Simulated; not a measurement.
Method: DFT PBE, scalar-relativistic, plane waves, PAW. The screen uses 420 eV, coarse Γ-centred meshes (up to 0.6 Å⁻¹ on the start cell), Gaussian smearing of 0.2 eV, tolerances of 0.08 eV/Å and 0.8 GPa and 16 steps at most, with the symmetry of each start kept. No spin polarisation. Energies are free energies per atom, good to about 0.1 eV/atom between metallic cells, end volumes are rough, and groups of ends are read at 0.1 Å.

Four unrelaxed guesses for Si6Ru:

A.

```cif
data_structure
_symmetry_space_group_name_H-M 'Fm-3m'
_symmetry_Int_Tables_number 225
_cell_length_a 7.5938
_cell_length_b 7.5938
_cell_length_c 7.5938
_cell_angle_alpha 90.000
_cell_angle_beta 90.000
_cell_angle_gamma 90.000
_cell_volume 437.91
loop_
_atom_site_label
_atom_site_type_symbol
_atom_site_symmetry_multiplicity
_atom_site_Wyckoff_symbol
_atom_site_fract_x
_atom_site_fract_y
_atom_site_fract_z
_atom_site_occupancy
Si1 Si 24 d 0.25000 0.75000 0.00000 1
Ru1 Ru 4 a 0.00000 0.00000 0.00000 1
```

B.

```cif
data_structure
_symmetry_space_group_name_H-M 'Im-3m'
_symmetry_Int_Tables_number 229
_cell_length_a 6.5327
_cell_length_b 6.5327
_cell_length_c 6.5327
_cell_angle_alpha 90.000
_cell_angle_beta 90.000
_cell_angle_gamma 90.000
_cell_volume 278.79
loop_
_atom_site_label
_atom_site_type_symbol
_atom_site_symmetry_multiplicity
_atom_site_Wyckoff_symbol
_atom_site_fract_x
_atom_site_fract_y
_atom_site_fract_z
_atom_site_occupancy
Si1 Si 12 e 0.29139 0.00000 0.00000 1
Ru1 Ru 2 a 0.00000 0.00000 0.00000 1
```

C.

```cif
data_structure
_symmetry_space_group_name_H-M 'F-43m'
_symmetry_Int_Tables_number 216
_cell_length_a 7.4264
_cell_length_b 7.4264
_cell_length_c 7.4264
_cell_angle_alpha 90.000
_cell_angle_beta 90.000
_cell_angle_gamma 90.000
_cell_volume 409.58
loop_
_atom_site_label
_atom_site_type_symbol
_atom_site_symmetry_multiplicity
_atom_site_Wyckoff_symbol
_atom_site_fract_x
_atom_site_fract_y
_atom_site_fract_z
_atom_site_occupancy
Si1 Si 24 f 0.15250 0.00000 0.00000 1
Ru1 Ru 4 c 0.25000 0.25000 0.25000 1
```

D.

```cif
data_structure
_symmetry_space_group_name_H-M 'P2/m'
_symmetry_Int_Tables_number 10
_cell_length_a 4.8772
_cell_length_b 4.5396
_cell_length_c 5.7339
_cell_angle_alpha 90.000
_cell_angle_beta 114.843
_cell_angle_gamma 90.000
_cell_volume 115.20
loop_
_atom_site_label
_atom_site_type_symbol
_atom_site_symmetry_multiplicity
_atom_site_Wyckoff_symbol
_atom_site_fract_x
_atom_site_fract_y
_atom_site_fract_z
_atom_site_occupancy
Si1 Si 4 o 0.31047 0.22860 0.00257 1
Si2 Si 2 n 0.25704 0.50000 0.64967 1
Ru1 Ru 1 h 0.50000 0.50000 0.50000 1
```

Question: One of them relaxes into the lowest structure of the screen. Which, and where do the others end?

Answer: D: its symmetry rises from P2/m to Cmmm. Si on a site of symmetry m has 4 Si at 2.42–2.53 Å, 1 Ru at 2.44 Å and 2 Si at 2.71 Å; around Si on a site of symmetry m2m lie 2 Ru at 2.48 Å, 3 Si at 2.52–2.53 Å and 4 Si at 2.71 Å; Ru has 8 Si at 2.44–2.48 Å.

```json
{"guess": "A", "start group": "Fm-3m", "E start (eV/atom)": "0.31", "end group": "Fm-3m", "E end (eV/atom)": "0.29", "V start (Å³/atom)": "15.6", "V end (Å³/atom)": "14.9"}
{"guess": "B", "start group": "Im-3m", "E start (eV/atom)": "3.03", "end group": "Im-3m", "E end (eV/atom)": "0.78", "V start (Å³/atom)": "19.9", "V end (Å³/atom)": "21.9"}
{"guess": "C", "start group": "F-43m", "E start (eV/atom)": "11.97", "end group": "Fm-3m", "E end (eV/atom)": "0.29", "V start (Å³/atom)": "14.6", "V end (Å³/atom)": "14.8"}
{"guess": "D", "start group": "P2/m", "E start (eV/atom)": "2.74", "end group": "Cmmm", "E end (eV/atom)": "0.00", "V start (Å³/atom)": "16.5", "V end (Å³/atom)": "17.3"}
```

Energies count from the lowest end of the screen. Some candidate types were left out of the draw beforehand, so a known form may be missing.

Time and hardware: 4 of the runs behind this (PBE cell relaxation; inputs of 7 atoms) took 6.6 to 72 s of wall time each, on one thread of AMD EPYC 7R43 (Zen 3). Launch command: `dft run input.yaml --threads 1 --pin off --max-ram 2560MiB --backend cpu --events-out ev --progress --plain --runs-dir out`. The hosts were shared, so the times are rough. The program was a development build.
